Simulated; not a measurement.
Start of a relaxation of AlV3N4:

```yaml
crystal:
  lattice:
    - [3.08598, 0.00000, 0.00000]
    - [-1.54299, 2.67254, 0.00000]
    - [0.00000, 0.00000, 11.92607]
  atoms:
    - { symbol: Al, position: [0.66667, 0.33333, 0.50000] }
    - { symbol: V, position: [0.66667, 0.33333, 0.00000] }
    - { symbol: V, position: [0.66667, 0.33333, 0.25000] }
    - { symbol: V, position: [0.66667, 0.33333, 0.75000] }
    - { symbol: N, position: [0.33333, 0.66667, 0.12500] }
    - { symbol: N, position: [0.33333, 0.66667, 0.37500] }
    - { symbol: N, position: [0.33333, 0.66667, 0.62500] }
    - { symbol: N, position: [0.33333, 0.66667, 0.87500] }
```

Method: DFT PBE, scalar-relativistic, plane waves, PAW. Cutoff 420 eV, Gaussian smearing, Γ-centred meshes. Cell and atoms relax first on a coarse mesh and then on a finer one. In between, the cell is made exact in the group found at 0.06 Å. In metals the finer mesh still leaves noise of several meV/atom or more. The steps can't lower the symmetry of their start, moments included. Collinear spin, starting moments 0 2 -2 2 0 0 0 0 μB in the order of the atoms; they died out on the coarse mesh, so the last step has no spin.

A guess keeps its type if space group and coordination stay and the shape of the cell changes little (axis ratios within about 15 %, angles within 6°); the volume may change.

**Question.** Will the relaxed cell still be of the starting type?

**Answer.** It keeps its type. The symmetry stays P-6m2 (No. 187). The volume per atom shrinks by 29.4 %, from 12.3 to 8.7 Å³. The shortest distance goes from 2.32 Å (Al–N and V–N) to 2.05 Å (Al–N). The ratio c/a of the conventional cell changes by a factor of 0.98. Counting neighbours within 15 % of an atom's shortest distance, the start has Al 6, N 6, V 6 and the end Al 6, N 6, V 6.

The last run used an 18×18×4 mesh (in the run's order of axes) for its 8-atom cell and Gaussian smearing of 0.10 eV. Trial moments died out on the coarse mesh, so the last step has no spin; another magnetic start might hold. Symmetry constrained the relaxation, so the result can be a saddle point.

Wall-clock times with 8 atoms in the input, where recorded: PBE single point, 48 s; PBE cell relaxation (2 runs), 3.8 to 4.2 min each. They ran on one thread of Intel Xeon at 2.5 GHz (Skylake/Cascade Lake). Launch command: `dft run input.yaml --threads 1 --pin off --max-ram 2560MiB --backend cpu --events-out ev --progress --plain --runs-dir out`. Each time covers all that its run computed. The hosts were shared with other jobs. The program was a development build.
